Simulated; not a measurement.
The elements of this relaxed trial crystal are hidden behind letters.

```
lattice vectors (Å)
   4.1099    0.0000    0.0000
  -2.0549    3.5593    0.0000
   0.0000    0.0000   20.4236
fractional positions
X 0.6667 0.3333 0.1703
X 0.6667 0.3333 0.8299
X 0.3333 0.6667 0.3299
X 0.3333 0.6667 0.6703
Z 0.6667 0.3333 0.5020
Z 0.3333 0.6667 0.0020
Q 0.6667 0.3333 0.2911
Q 0.6667 0.3333 0.6318
Q 0.6667 0.3333 0.9499
Q 0.3333 0.6667 0.1318
Q 0.3333 0.6667 0.4499
Q 0.3333 0.6667 0.7911
```

All numbers below come from an electronic-structure code, DFT PBE, scalar-relativistic, plane waves, PAW. Settings of the last relaxation (12-atom cell): 420 eV, 12×12×2 k points, Gaussian smearing of 0.02 eV, no spin polarisation.

```
Space group                                 : P6_3mc (No. 186)
Conventional cell                           : a = 4.110 Å, c = 20.424 Å
Volume per atom                             : 24.90 Å³
Density                                     : 5.18 g/cm³
Formation energy                            : −0.360 eV/atom
Gap on the 12×12×2 mesh of the 12-atom cell : 1.67 eV
```

Energies are uncorrected and count from the elements' standard states at the same level.

Question: X is an s-block element of period 2, Z is a d-block element of period 4 and Q is a p-block element of period 5. Which elements are they?

Answer: X = Be, Z = Zn, Q = Te, so the formula is Be2ZnTe3. Density times volume gives a mean mass of 5.18 × 24.90/1.6605 = 77.7 u per atom, and this set has 77.7 u. Among the elements that the hints allow, noble gases aside, only these give it. Be on its first site is surrounded by 4 Te at 2.47–2.50 Å; Zn is surrounded by 4 Te at 2.60–2.65 Å; around Te on its first site lie 4 Be at 2.47–2.50 Å; 3 more sites not described.

These runs have no spin–orbit coupling, which can matter for Te. Kohn–Sham gaps at this level usually fall short of measured ones. The missing spin–orbit coupling can work the other way here. A later test with randomly moved atoms came back to the same energy, though modes that don't fit the test's cell weren't probed. Another cell of Be2ZnTe3 relaxed alike, in I-4m2, lies 16 meV/atom lower, so this cell isn't the stable form at this level.

Wall time of the runs, where recorded: PBE single point (12 atoms), 3.1 s; PBE cell relaxation (2 runs, 6 to 12 atoms), 33 to 45 s each. They ran on 4 threads of Arm Neoverse V2. Launch command: `dft run input.yaml --threads 4 --pin off --max-ram 8192MiB --backend cpu --events-out ev --progress --plain --runs-dir out`. This isn't a like-for-like benchmark. The hosts were shared with other jobs. The program was a development build.
